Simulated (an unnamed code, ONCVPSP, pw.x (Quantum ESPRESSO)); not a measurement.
From atom to crystal: ONCV potential for copper

```
Element                 : Cu (Z = 29)
Generator               : ONCVPSP 4.0.1.1 (patched build)
Type                    : optimised norm-conserving Vanderbilt (ONCV)
Functional              : PBE
Relativity              : scalar-relativistic
Frozen core             : [Ne] 3s2
Valence charge          : 17
Reference configuration : 3p6 3d10 4s1
Partial waves           : 4s: rc 2.50 bohr, ncon 4, nbas 7, qcut 2.6 1/bohr, 2 projectors, debl 2 Ha; 3p: rc 1.10 bohr, ncon 4, nbas 8, qcut 14.2 1/bohr, 3 projectors, debl 2 Ha; 3d: rc 1.40 bohr, ncon 3, nbas 6, qcut 11.6 1/bohr, 1 projector
Local potential         : polynomial inside 1.04 bohr (lpopt 3, dvloc0 2 Ha)
Core correction         : Teter function, fcfact 3.25, rcfact 1.55
```

In the p channel the program set the typed energies aside and used -2.651, 0.250, 2.250 Ha.

Crystal test: fcc Cu in pw.x 7.5, no spin, 15³ k-points, Fermi–Dirac smearing 0.01 Ry, cutoffs 140/560 Ry. The reference is all-electron LAPW (unnamed code) with the same functional, mesh and smearing; V0 and B0 come from Birch–Murnaghan fits to the pressures at five volumes. Errors are pseudo minus all-electron; Δ is the rms difference of the E(V) curves that follow from these fits, minima aligned, over ±6 % about the mean V0. Mesh and smearing are coarse, so the numbers serve the comparison and aren't converged zero-temperature values; the lattice is a test structure that the element need not adopt.

| V (Å³/atom) | P all-electron (GPa) | P pseudo (GPa) |
| --- | --- | --- |
| 11.403 | 7.47 | 12.07 |
| 11.703 | 3.14 | 7.14 |
| 12.003 | -0.58 | 2.74 |
| 12.303 | -3.78 | -1.15 |
| 12.603 | -6.53 | -4.58 |

All-electron: a0 = 3.629 Å (V0 = 11.95 Å³/atom), B0 = 140.8 GPa.

Pseudopotential: mean pressure error (GPa): +3.30; a0 (Å): 3.655; a0 error (%): +0.72; B0 error (%): +9.7; Δ (meV/atom): 8.4. This is a poor potential for the solid. Atomic configuration tests: 1 of 4 tests not solved or not reliable.

Task: At the middle volume, how do free energy and pressure move when the wave cutoff is lowered (ecutrho kept at four times it)?

Result:

```csv
cutoff (Ry),shift of F (meV/atom),shift of P (GPa)
63,+46693.7,-2254.06
84,+5701.4,-489.97
112,+121.2,-19.67
```

The run at the middle volume (120 k-points, 9 iterations) took about 25 s on one core of a shared host (AMD EPYC 9R45 96-Core Processor, 96 threads, 376 GiB, load 46).
